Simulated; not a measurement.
# Al: from a guess to a relaxed structure, part 2 of 3

The task: take a trial cell of Al to zero force and stress.

DFT PBE, scalar-relativistic, plane waves, PAW. The steps go on from the part before.

### Step 4. Relaxation on the finer mesh

The end of the coarse run is made exact in the group found at a tolerance of 0.06 Å and reduced to its primitive cell.

The input, input.yaml:

```yaml
crystal:
  lattice:
    - [7.482852323, 0.0, 0.0]
    - [-3.7414261615, 6.4803402045, 0.0]
    - [0.0, 0.0, 5.6073991815]
  atoms:
    - { symbol: Al, position: [0.3333333333, 0.6666666667, 0.2350507701] }
    - { symbol: Al, position: [0.3333333333, 0.6666666667, 0.7649492299] }
    - { symbol: Al, position: [0.6666666667, 0.3333333333, 0.7649492299] }
    - { symbol: Al, position: [0.6666666667, 0.3333333333, 0.2350507701] }
    - { symbol: Al, position: [0.3310825759, 0.0, 0.5606817749] }
    - { symbol: Al, position: [0.0, 0.3310825759, 0.5606817749] }
    - { symbol: Al, position: [0.6689174241, 0.6689174241, 0.5606817749] }
    - { symbol: Al, position: [0.0, 0.6689174241, 0.4393182251] }
    - { symbol: Al, position: [0.6689174241, 0.0, 0.4393182251] }
    - { symbol: Al, position: [0.3310825759, 0.3310825759, 0.4393182251] }
basis:
  ecutwfc: 420
kpoints:
  mp_grid: { grid: [6, 6, 8] }
hamiltonian:
  xc: pbe
scf:
  occupations: { method: gaussian, width: 0.1 }
output:
  forces: true
  stress: true
  eigenvalues: true
  write_density: true
  write_potential: true
  elf: true
  volumetric_format: npy
relax:
  adjacent_minimum: "off"
  f_tol: 0.01
  max_steps: 80
  cell: { stress_tol: 0.05 }
```

On the command line:

```
dft run input.yaml --threads 1 --pin off --max-ram 2560MiB --backend cpu --events-out ev --progress --plain --runs-dir out
```

What it wrote:

```text
Warning: RAYON_NUM_THREADS=1 ignored (pool sized by the plan → 1); use --threads N
Engine: dft, x86_64-unknown-linux-gnu
Pseudopotentials: kind: paw
Pseudopotential: Al, paw, valence charge 3, recommended cutoff 420 eV (normal), Al.paw
Functional definition: PBE
  parameter kappa = 0.804
  parameter beta = 0.06672455060314922
  exchange = pbe_x(kappa = kappa, mu = beta*pi^2/3)
  correlation = pbe_c(beta = beta)
Crystal: 10 atoms, lattice volume = 271.911 Å³
Basis set: ecut = 420 eV, 5347 PW (Γ), exchange–correlation on 108×108×80 points (8 copies of the dense FFT grid, shifted against one another)
Bands: 25, of which v1, the nominal top of the filled ones, is band 15 counted from 1 (14 counted from 0)
Symmetry: 12 space group operations
Space group: P-31m (ITA 162), of the structure as read, at distance tolerance 6.5e-5 Å
k-points: 44 of 288
Non-local potential: Al, projectors of the file, l = 0: 2, l = 1: 2, l = 2: 1
PAW form: soft (Blöchl's): semilocal exchange-correlation on the pseudo side does not see the compensation charge
PAW one-centre angular grid: Al, 110 points (default); XC on 64 Gauss nodes
Initial density: superposition of atomic densities (neutral atoms: chi_scale 0, normalization atom), corrected by the library's trained network
Initial wavefunctions: pseudopotential atomic-orbital guess
Functional: x = pbe(κ = 0.804, μ = 0.2195149727645171), c = pbe(β = 0.06672455060314922)
SCF iter   1: F=—  HF=-5370.229215 eV  |F-HF|=—  |Δ(HF+E_count)|=         —  Δρ=1.98e-3  dr2=3.32e-2  ethr=1.77e-3  ⟨swp⟩=7.5  Hψ=6671  notcnv=0
preconditioner: auto → LDOS  [metal: Δε(μ)=0.017 eV  Ē_g=5.662 eV  σ=0.100 eV  W_gap=0.10  n_scr=26 (ndim 8)  ℏωp=12.3 eV  f_vac=0.027  D(μ)=4.67/eV (n_scr^D=26)  β→1.0]
SCF iter   2: F=—  HF=-5370.229575 eV  |F-HF|=—  |Δ(HF+E_count)|=   3.60e-4  Δρ=1.09e-3  dr2=8.42e-3  ethr=1.11e-4  ⟨swp⟩=2.2  Hψ=2080  notcnv=0  defer=16
SCF iter   3: F=—  HF=-5370.228481 eV  |F-HF|=—  |Δ(HF+E_count)|=   1.09e-3  Δρ=1.72e-4  dr2=1.58e-4  ethr=2.81e-5  ⟨swp⟩=2.0  Hψ=1529  notcnv=0  defer=16
SCF iter   4: F=—  HF=-5370.228592 eV  |F-HF|=—  |Δ(HF+E_count)|=   1.12e-4  Δρ=4.87e-5  dr2=1.37e-5  ethr=5.26e-7  ⟨swp⟩=2.0  Hψ=1648  notcnv=0  defer=16
SCF iter   5: F=—  HF=-5370.228533 eV  |F-HF|=—  |Δ(HF+E_count)|=   5.93e-5  Δρ=1.25e-5  dr2=1.27e-6  ethr=4.56e-8  ⟨swp⟩=2.2  Hψ=1616  notcnv=0  defer=16
SCF iter   6: F=-5370.228534 eV  HF=-5370.228534 eV  |F-HF|=2.40e-8  |Δ(HF+E_count)|=   3.79e-7  Δρ=3.50e-6  dr2=7.85e-8  ethr=3.33e-10  ⟨swp⟩=15.9  Hψ=9761  notcnv=0
SCF 1 converged in 6 iterations: F = -5370.228534 eV  dr2 = 7.85e-8
relax step   1: F+E_penalty+E_count = -5370.22853351 eV  Δ(F+E_penalty+E_count) = +0.000e0 eV  max|allowed force component| = 3.379e-2 eV/Å  Δτ_max = 0.0000 Å  P = -0.309 GPa  Ω = 271.911 Å³  (6 SCF iters, dr2 threshold 1.00e-7 eV, accepted)
Crystal: 10 atoms, lattice volume = 268.924 Å³
Basis set: ecut = 420 eV, 5287 PW (Γ), exchange–correlation on 108×108×80 points (8 copies of the dense FFT grid, shifted against one another)
Initial density: handed on by an earlier stage of this run
Initial wavefunctions: those handed on with the density
iter 1 solved again at ethr=8.75e-6 eV; its pass at ethr=3.10e-3 eV (dr2=2.62e-3 eV) is discarded
SCF iter   1: F=—  HF=-5370.237308 eV  |F-HF|=—  |Δ(HF+E_count)|=         —  Δρ=5.43e-4  dr2=3.17e-3  ethr=8.75e-6  ⟨swp⟩=2.1  Hψ=6822  notcnv=0
preconditioner: auto → LDOS  [metal: Δε(μ)=0.006 eV  Ē_g=5.705 eV  σ=0.100 eV  W_gap=0.03  n_scr=26 (ndim 8)  ℏωp=12.4 eV  f_vac=0.025  D(μ)=5.59/eV (n_scr^D=32)  β→1.0]
SCF iter   2: F=—  HF=-5370.236489 eV  |F-HF|=—  |Δ(HF+E_count)|=   8.19e-4  Δρ=3.04e-4  dr2=4.86e-4  ethr=8.75e-6  ⟨swp⟩=2.1  Hψ=1664  notcnv=0
SCF iter   3: F=—  HF=-5370.236446 eV  |F-HF|=—  |Δ(HF+E_count)|=   4.31e-5  Δρ=8.03e-5  dr2=6.09e-5  ethr=1.62e-6  ⟨swp⟩=2.0  Hψ=1694  notcnv=0
SCF iter   4: F=—  HF=-5370.236437 eV  |F-HF|=—  |Δ(HF+E_count)|=   8.18e-6  Δρ=1.96e-5  dr2=3.84e-6  ethr=2.03e-7  ⟨swp⟩=2.4  Hψ=1711  notcnv=0
SCF iter   5: F=-5370.236437 eV  HF=-5370.236437 eV  |F-HF|=5.69e-8  |Δ(HF+E_count)|=   5.71e-7  Δρ=4.16e-6  dr2=1.32e-7  ethr=3.23e-9  ⟨swp⟩=14.0  Hψ=9139  notcnv=0
SCF 2 converged in 5 iterations: F = -5370.236437 eV  dr2 = 1.32e-7
relax step   2: F+E_penalty+E_count = -5370.23643685 eV  Δ(F+E_penalty+E_count) = -7.903e-3 eV  max|allowed force component| = 1.805e-2 eV/Å  Δτ_max = 0.0070 Å  P = +0.067 GPa  Ω = 268.924 Å³  energy of the carried Pulay correction = +6.204e-4 eV  (5 SCF iters, dr2 threshold 9.70e-7 eV, accepted)
Crystal: 10 atoms, lattice volume = 268.694 Å³
Basis set: ecut = 420 eV, 5311 PW (Γ), exchange–correlation on 108×108×80 points (8 copies of the dense FFT grid, shifted against one another)
iter 1 solved again at ethr=1.04e-6 eV; its pass at ethr=3.10e-3 eV (dr2=3.12e-4 eV) is discarded
SCF iter   1: F=—  HF=-5370.238438 eV  |F-HF|=—  |Δ(HF+E_count)|=         —  Δρ=2.90e-4  dr2=3.78e-4  ethr=1.04e-6  ⟨swp⟩=3.4  Hψ=7133  notcnv=0
preconditioner: auto → LDOS  [metal: Δε(μ)=0.006 eV  Ē_g=5.699 eV  σ=0.100 eV  W_gap=0.03  n_scr=26 (ndim 8)  ℏωp=12.4 eV  f_vac=0.025  D(μ)=6.02/eV (n_scr^D=32)  β→1.0]
SCF iter   2: F=—  HF=-5370.238341 eV  |F-HF|=—  |Δ(HF+E_count)|=   9.71e-5  Δρ=9.21e-5  dr2=2.08e-5  ethr=1.04e-6  ⟨swp⟩=2.8  Hψ=1824  notcnv=0
SCF iter   3: F=—  HF=-5370.238341 eV  |F-HF|=—  |Δ(HF+E_count)|=   1.10e-8  Δρ=2.51e-5  dr2=4.15e-6  ethr=6.93e-8  ⟨swp⟩=2.1  Hψ=1658  notcnv=0
SCF iter   4: F=—  HF=-5370.238340 eV  |F-HF|=—  |Δ(HF+E_count)|=   5.74e-7  Δρ=7.44e-6  dr2=2.64e-7  ethr=1.38e-8  ⟨swp⟩=2.2  Hψ=1629  notcnv=0
SCF iter   5: F=-5370.238340 eV  HF=-5370.238340 eV  |F-HF|=6.05e-9  |Δ(HF+E_count)|=   1.22e-9  Δρ=1.42e-6  dr2=1.19e-8  ethr=2.44e-10  ⟨swp⟩=11.8  Hψ=7894  notcnv=0
SCF 3 converged in 5 iterations: F = -5370.238340 eV  dr2 = 1.19e-8
relax step   3: F+E_penalty+E_count = -5370.23834022 eV  Δ(F+E_penalty+E_count) = -1.903e-3 eV  max|allowed force component| = 1.852e-2 eV/Å  Δτ_max = 0.0024 Å  P = +0.050 GPa  Ω = 268.694 Å³  energy of the carried Pulay correction = +6.682e-4 eV  (5 SCF iters, dr2 threshold 7.33e-8 eV, accepted)
[... 11 lines left out ...]
relax step   4: F+E_penalty+E_count = -5370.24255681 eV  Δ(F+E_penalty+E_count) = -4.217e-3 eV  max|allowed force component| = 3.089e-2 eV/Å  Δτ_max = 0.0203 Å  P = +0.025 GPa  Ω = 269.051 Å³  energy of the carried Pulay correction = +5.937e-4 eV  (6 SCF iters, dr2 threshold 2.14e-8 eV, accepted)
[... 11 lines left out ...]
relax step   5: F+E_penalty+E_count = -5370.25191397 eV  Δ(F+E_penalty+E_count) = -9.357e-3 eV  max|allowed force component| = 4.884e-2 eV/Å  Δτ_max = 0.0400 Å  P = +0.055 GPa  Ω = 269.483 Å³  energy of the carried Pulay correction = +5.035e-4 eV  (6 SCF iters, dr2 threshold 5.97e-8 eV, accepted)
[... 11 lines left out ...]
relax step   6: F+E_penalty+E_count = -5370.26699294 eV  Δ(F+E_penalty+E_count) = -1.508e-2 eV  max|allowed force component| = 5.398e-2 eV/Å  Δτ_max = 0.0595 Å  P = +0.057 GPa  Ω = 270.386 Å³  energy of the carried Pulay correction = +3.158e-4 eV  (6 SCF iters, dr2 threshold 1.49e-7 eV, accepted)
[... 12 lines left out ...]
relax step   7: F+E_penalty+E_count = -5370.28690206 eV  Δ(F+E_penalty+E_count) = -1.991e-2 eV  max|allowed force component| = 1.508e-1 eV/Å  Δτ_max = 0.1959 Å  P = -0.407 GPa  Ω = 275.325 Å³  energy of the carried Pulay correction = -7.008e-4 eV  (7 SCF iters, dr2 threshold 1.82e-7 eV, accepted)
[... 11 lines left out ...]
relax step   8: F+E_penalty+E_count = -5370.30101960 eV  Δ(F+E_penalty+E_count) = -1.412e-2 eV  max|allowed force component| = 1.212e-2 eV/Å  Δτ_max = 0.0191 Å  P = -0.032 GPa  Ω = 272.748 Å³  energy of the carried Pulay correction = -1.727e-4 eV  (6 SCF iters, dr2 threshold 1.00e-6 eV, accepted)
[... 9 lines left out ...]
relax step   9: F+E_penalty+E_count = -5370.30116709 eV  Δ(F+E_penalty+E_count) = -1.475e-4 eV  max|allowed force component| = 1.068e-3 eV/Å  Δτ_max = 0.0064 Å  P = +0.001 GPa  Ω = 272.538 Å³  energy of the carried Pulay correction = -1.294e-4 eV  (5 SCF iters, dr2 threshold 9.19e-9 eV, accepted)
Basis set: ecut = 420 eV, 5339 PW (Γ), exchange–correlation on 108×108×72 points (8 copies of the dense FFT grid, shifted against one another)
Initial wavefunctions: pseudopotential atomic-orbital guess (no wavefunctions were taken with the density)
iter 1 solved again at ethr=1.99e-6 eV; its pass at ethr=3.10e-3 eV (dr2=5.97e-4 eV) is discarded
SCF iter   1: F=—  HF=-5370.303070 eV  |F-HF|=—  |Δ(HF+E_count)|=         —  Δρ=4.18e-5  dr2=4.31e-7  ethr=1.99e-6  ⟨swp⟩=3.2  Hψ=9630  notcnv=0
eigensolver tolerance schedule: the retry pair's looser diagonalisation over-reported the residual by 1385.34 of it (diagonalisation noise at 8.08 of the residual, at the tolerance the schedule requests for it); recorded, not acted on — ethr = c·dr2/N_el stays at c = 1.0e-1
preconditioner: auto → LDOS  [metal: Δε(μ)=0.018 eV  Ē_g=5.740 eV  σ=0.100 eV  W_gap=0.10  n_scr=32 (ndim 8)  ℏωp=12.3 eV  f_vac=0.031  D(μ)=6.39/eV (n_scr^D=44)  β→1.0]
SCF iter   2: F=—  HF=-5370.303049 eV  |F-HF|=—  |Δ(HF+E_count)|=   2.07e-5  Δρ=3.01e-6  dr2=2.87e-8  ethr=1.44e-9  ⟨swp⟩=3.0  Hψ=2330  notcnv=0
SCF iter   3: F=—  HF=-5370.303049 eV  |F-HF|=—  |Δ(HF+E_count)|=   1.39e-8  Δρ=9.28e-7  dr2=6.78e-9  ethr=9.57e-11  ⟨swp⟩=2.2  Hψ=1716  notcnv=0
SCF iter   4: F=—  HF=-5370.303049 eV  |F-HF|=—  |Δ(HF+E_count)|=  9.36e-10  Δρ=2.63e-7  dr2=4.25e-10  ethr=2.26e-11  ⟨swp⟩=2.5  Hψ=1529  notcnv=0
SCF iter   5: F=-5370.303049 eV  HF=-5370.303049 eV  |F-HF|=2.82e-11  |Δ(HF+E_count)|=  1.73e-11  Δρ=1.00e-7  dr2=5.14e-11  ethr=1.00e-12  ⟨swp⟩=10.5  Hψ=6331  notcnv=0
SCF 10 converged in 5 iterations: F = -5370.303049 eV  dr2 = 5.14e-11
relax step  10: F+E_penalty+E_count = -5370.30304940 eV  Δ(F+E_penalty+E_count) = -1.882e-3 eV  max|allowed force component| = 1.009e-3 eV/Å  Δτ_max = 0.0000 Å  P = +0.010 GPa  Ω = 272.538 Å³  stress off target by 2.14e-2 GPa  SCF on the basis re-selected at this cell (its energy is not comparable with the rows above)  (5 SCF iters)
basis re-selected at this cell: Δ(F+E_penalty+E_count) = -1.882e-3 eV, ΔP = +0.009 GPa vs the last step (what re-selecting the basis moved, of the pressure what is left beyond the Pulay correction that the steps carried, after the strain that the cell walked since its last selection, with what the two solves' SCF thresholds leave and, on support functions, any second-order correction that the steps lacked; it is no measure of the basis error at this ecutwfc). The dense FFT grid was sized anew with the basis: this SCF ran on 54×54×36 points, the steps before it on 54×54×40, so part of this shift can come from that change (see relax.cell in the input reference). This SCF's stress stands 2.14e-2 GPa from its target on what of the cell is left free (relax.cell.stress_tol is 5.00e-2 GPa) and its largest allowed force component is 1.01e-3 eV/Å (relax.f_tol is 1.00e-2 eV/Å): within both
SCF converged after 5 iterations
Free energy (F): -5370.303049 eV
Harris-Foulkes:  -5370.303049 eV  (|F-HF|=2.82e-11)
Internal energy: -5370.271088 eV  (E = F + TS)
E sigma→0 (E₀):  -5370.287069 eV
Entropy (-TS):   -0.031961 eV (-3.196 meV/atom)
Fermi energy:    3.100989 eV
--- Per-component energies (eV) ---
  E_band       = -18.144087
  E_kinetic    = 209.513822
  E_local      = -225.438929  (includes V_loc(G=0)·N_el)
  E_nonlocal   = 108.308108
  E_hartree    = 100.154843
  E_xc         = -385.497873
  E_vxc        = -273.466326  (∫ρ·V_xc dr)
  E_paw        = -4674.120116  (= ΣΔE_a)
  E_vpaw       = -37.370419  (= ΣTr[D̂ρ^β])
  E_aug_tail   = -0.000021  (compensation charges beyond the density's cutoff)
  E_ewald      = -503.190922
  E_smearing   = -0.031961  (= −TS)
  E_closure    = 0.000000  (closes the sum)
  Σ components = -5370.303049   (vs F -5370.303049, Δ=0.00e0)
--- Forces (eV/Å), atoms counted from 1 ---
  atom   1  Al    -0.00000000    -0.00000000    -0.00100901
  atom   2  Al    -0.00000000    -0.00000000     0.00100901
  atom   3  Al     0.00000000     0.00000000     0.00100901
  atom   4  Al     0.00000000     0.00000000    -0.00100901
  atom   5  Al    -0.00013234    -0.00000000    -0.00089190
  atom   6  Al     0.00006617    -0.00011461    -0.00089190
  atom   7  Al     0.00006617     0.00011461    -0.00089190
  atom   8  Al    -0.00006617     0.00011461     0.00089190
  atom   9  Al     0.00013234    -0.00000000     0.00089190
  atom  10  Al    -0.00006617    -0.00011461     0.00089190
  max |Σ_I F_I| component: 6.94e-18 eV/Å
--- Stress (GPa, compression-positive) ---
        0.021351      -0.000000       0.000000
       -0.000000       0.021351      -0.000000
        0.000000      -0.000000      -0.011410
  P = ⅓ Tr σ = 0.0104 GPa (0.104 kbar)
--- Band table (eV; the first three rows and the last of 44) ---
  k-point 0: bands = ["-6.2018", "-4.0292", "-2.9687", "-2.9687", "-2.1482", "-2.1482", "-0.7227", "-0.1691", "0.5455", "1.0818", "2.0071", "2.8607", "2.8607", "2.9857", "2.9857", "3.4550", "3.4550", "3.9020", "3.9020", "4.7494", "5.3269", "5.3269", "5.4850", "6.0841", "6.3908"]
  k-point 1: bands = ["-6.1616", "-3.9704", "-2.9427", "-2.9427", "-2.1263", "-2.1263", "-1.1950", "-0.2851", "0.3605", "1.2825", "2.5322", "2.5322", "2.8759", "3.0003", "3.0003", "3.4067", "3.4067", "3.7152", "3.7152", "4.7789", "5.5166", "5.8346", "5.8346", "5.9774", "6.0969"]
  k-point 2: bands = ["-6.0563", "-3.8078", "-2.8769", "-2.8769", "-2.0711", "-2.0711", "-1.9261", "-0.5111", "-0.2548", "1.9698", "1.9698", "2.3659", "3.0359", "3.0359", "3.0432", "3.0432", "3.6723", "3.6723", "4.1933", "4.8647", "5.4880", "5.5983", "6.1298", "6.8891", "6.8891"]
  k-point 43: bands = ["-5.4279", "-5.4279", "-3.8320", "-1.7800", "-1.7800", "-0.6574", "-0.4588", "-0.4588", "0.5362", "1.3954", "1.3954", "1.7156", "1.7156", "1.8915", "2.4987", "2.4987", "3.8742", "3.8742", "4.2244", "5.1915", "5.5265", "5.6936", "6.4265", "6.4265", "6.6196"]
--- Relaxed structure (9 steps of the walk, 9 accepted, 1 SCFs on fresh bases) ---
  F+E_penalty+E_count = -5370.30304940 eV   max|allowed force component| = 1.009e-3 eV/Å   (the final SCF, on the basis selected at the relaxed cell)
  cell:  # Å, volume = 272.5383 Å³
    - [7.705293742881437, -6.905215015575802e-34, 6.923189280777598e-18]
    - [-3.8526468714407187, 6.672980124956606, -3.461594640388791e-18]
    - [5.1880064219674566e-18, -2.264294090640735e-33, 5.300520800805521]
  atoms:
    - { symbol: Al, position: [0.3333333333333333, 0.6666666666666667, 0.2433851044036289] }
    - { symbol: Al, position: [0.3333333333333333, 0.6666666666666667, 0.7566148955963712] }
    - { symbol: Al, position: [0.6666666666666667, 0.3333333333333333, 0.7566148955963712] }
    - { symbol: Al, position: [0.6666666666666667, 0.3333333333333333, 0.2433851044036289] }
    - { symbol: Al, position: [0.33461636205840556, 1.0749434039574268e-19, 0.5006402517935079] }
    - { symbol: Al, position: [-3.3708317009973447e-19, 0.33461636205840556, 0.5006402517935079] }
    - { symbol: Al, position: [0.6653836379415943, 0.6653836379415943, 0.5006402517935079] }
    - { symbol: Al, position: [-5.584737223295043e-17, 0.6653836379415943, 0.49935974820649215] }
    - { symbol: Al, position: [0.6653836379415944, 1.0749434039573672e-19, 0.49935974820649215] }
    - { symbol: Al, position: [0.33461636205840556, 0.33461636205840556, 0.49935974820649215] }
```

It took 7.2 min on 1 thread of Intel Xeon at 2.50GHz (Skylake/Cascade Lake), shared host; peak memory 0.62 GiB.

Step by step:

| step | E - E(step 1) (eV/cell) | largest force component (eV/Å) | pressure (GPa) | volume (Å³) |
| --- | --- | --- | --- | --- |
| 1 | 0.0000 | 0.0338 | -0.31 | 271.91 |
| 2 | -0.0079 | 0.0181 | 0.07 | 268.92 |
| 3 | -0.0098 | 0.0185 | 0.05 | 268.69 |
| 4 | -0.0140 | 0.0309 | 0.02 | 269.05 |
| 5 | -0.0234 | 0.0488 | 0.06 | 269.48 |
| 6 | -0.0385 | 0.0540 | 0.06 | 270.39 |
| 7 | -0.0584 | 0.1508 | -0.41 | 275.33 |
| 8 | -0.0725 | 0.0121 | -0.03 | 272.75 |
| 9 | -0.0726 | 0.0011 | 0.00 | 272.54 |
| 10 | -0.0745 | 0.0010 | 0.01 | 272.54 |

Step 1 is the start. Step 10 repeats the geometry before it on a plane-wave basis chosen anew for that cell, so its energy need not be comparable with the rows above.

|  | before | after | change |
| --- | --- | --- | --- |
| a (Å) | 7.483 | 7.705 | +3.0 % |
| b (Å) | 7.483 | 7.705 | +3.0 % |
| c (Å) | 5.607 | 5.301 | -5.5 % |
| volume (Å³/atom) | 27.19 | 27.25 | +0.2 % |
| shortest distance (Å) | 2.569 | 2.549 | -0.8 % |
| space group (0.01 Å) | P-31m | P6/mmm | changed |

Forces and stress were held to the start's 12 operations: a distortion of lower symmetry was not tested.

Density in a lattice plane of the grid's cell (edges 7.71 and 7.71 Å, at 0.499 of the third edge), which holds Al.

Values in e/Å³, 12 rows by 12 columns:
```
0.04 0.10 0.22 0.19 0.15 0.24 0.25 0.16 0.18 0.22 0.10 0.04
0.13 0.22 0.29 0.24 0.20 0.19 0.20 0.24 0.30 0.22 0.13 0.10
0.15 0.19 0.24 0.19 0.20 0.20 0.19 0.24 0.18 0.16 0.22 0.22
0.07 0.15 0.20 0.20 0.23 0.20 0.20 0.15 0.07 0.18 0.30 0.18
0.17 0.24 0.19 0.20 0.20 0.19 0.24 0.17 0.15 0.24 0.24 0.16
0.29 0.25 0.20 0.19 0.20 0.24 0.29 0.24 0.20 0.19 0.20 0.25
0.17 0.16 0.24 0.24 0.15 0.17 0.24 0.19 0.20 0.20 0.19 0.24
0.07 0.18 0.30 0.18 0.07 0.15 0.20 0.20 0.23 0.20 0.20 0.15
0.15 0.22 0.22 0.16 0.18 0.24 0.19 0.20 0.20 0.19 0.24 0.19
0.13 0.10 0.13 0.22 0.30 0.24 0.20 0.19 0.20 0.24 0.29 0.22
0.04 0.04 0.10 0.22 0.18 0.16 0.25 0.24 0.15 0.19 0.22 0.10
0.02 0.04 0.13 0.15 0.07 0.17 0.29 0.17 0.07 0.15 0.13 0.04
```
Columns run along the first of these edges and rows up along the second, over one cell in 12 and 12 even steps from the bottom left corner. Atoms in the plane (fractional): Al at (0.33, 0.00), Al at (1.00, 0.33), Al at (0.67, 0.67), Al at (1.00, 0.67), Al at (0.67, 0.00), Al at (0.33, 0.33).

ELF in the same plane.

Ten even steps from ' ' (0.02) to '@' (0.91):
```
  ..--**%%##::    ..**%%##++      --%%%%**--..  
::==##@@@@@@**::--++******++::--##@@@@%%**--::..
**##@@@@@@@@##**++++++++++++**%%@@@@@@%%**++++++
##%%@@@@@@##**++==++++====++##%%@@@@%%##%%%%%%##
::::==####++====++++++====++####==::--##@@@@@@##
::  ..++++==++++****++====++==  ....::@@@@@@%%..
--  ::++++++++******++++++++....==  ++@@@@%%::..
  ==****++++++**++++++++**++..    --##%%##**..  
######**++====++++++**######++====++******++==++
%%%%##**++======++**##%%%%%%##**++======++**##%%
##++==++******++====++######**++++++====++**####
    ..**##%%##--    ..++**++++++++**++++++****==
--..::%%@@@@++  ==....++++++++******++++++++::  
::..%%@@@@@@::....  ==++====++****++++==++++..  
::##@@@@@@##--::==####++====++++++====++####==::
####%%%%%%##%%@@@@%%##++====++++==++**##@@@@@@%%
**++++++**%%@@@@@@%%**++++++++++++**##@@@@@@@@##
::..::--**%%@@@@##--::++******++--::**@@@@@@##==
    ..--**%%%%--      ++##%%**..    ::##%%**--..
    ..==**##::..==..::##%%##::..==..::##**==..  
```
Columns run along the first of these edges and rows up along the second, over one cell in 24 and 20 even steps from the bottom left corner. Atoms in the plane (fractional): Al at (0.33, 0.00), Al at (1.00, 0.33), Al at (0.67, 0.67), Al at (1.00, 0.67), Al at (0.67, 0.00), Al at (0.33, 0.33).

Both are smooth fields of the valence electrons: close to the nuclei they are not physical.

Outside the cores ELF peaks at 0.99 on the Al–Al line, 1.1 Å from Al; 0.69 beside Al, off the lines to its neighbours, 1.1 Å from Al; 0.65 in the shell around Al, 1.1 Å from Al.

[end of part 2 of 3]
